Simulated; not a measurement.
**A strain series on MgBr2 (CdI2 type): biaxial in x and y, z held**

MgBr2, CdI2 type, relaxed with r2SCAN+rVV10, then strained (biaxial in x and y, z held; changes of length per length, axes as in the cell below) with the atoms relaxed again within the symmetry that is left. Space group P-3m1 (No. 164), trigonal; conventional cell a = 3.827 Å, c = 6.269 Å, 26.51 Å³ an atom. Mg has 6 Br at 2.67 Å; Br has 3 Mg at 2.67 Å. Spin-unpolarised throughout; all numbers are computed.

```xyz
3
Lattice="3.8274 0.0000 0.0000 -1.9137 3.3146 0.0000 0.0000 0.0000 6.2693" Properties=species:S:1:pos:R:3 pbc="T T T"
Mg    0.0000    0.0000    0.0000
Br    0.0000    2.2098    1.4998
Br    1.9137    1.1049    4.7695
```

Gaps are the least over each mesh (PBE 12×12×4, r2SCAN 12×12×4, HSE06 6×6×4 when unstrained) and the special points, which keep their unstrained names.

```csv
strain (%),"gap, PBE (eV)","gap, r2SCAN (eV)","gap, HSE06 (eV)","edges, HSE06"
0.0,4.363,5.203,5.584,Γ
+2.05,4.127,4.946,5.335,Γ
+4.04,3.914,4.714,5.110,Γ
+4.62,3.854,4.649,5.046,Γ
```

Question: Estimate the row for a strain of +4.95 %.

Answer:
```csv
strain (%),"gap, PBE (eV)","gap, r2SCAN (eV)","gap, HSE06 (eV)","edges, HSE06"
+4.95,3.820,4.613,5.011,Γ
```

Spin-orbit coupling is left out.

The meshes of the hybrids are coarse, so their gaps aren't converged to the digits shown.

Wall time of the runs with 3 atoms in the input: PBE single point (5 runs), 1.4 to 4.2 s each; r2SCAN single point (5 runs), 3.9 to 9.4 s each; HSE06 single point (5 runs), 32 s to 2.2 min each. They ran on 2 to 4 threads of Arm Neoverse V1 (where recorded). This isn't a like-for-like benchmark. Some hosts were shared, so the times are rough. The program was a development build.
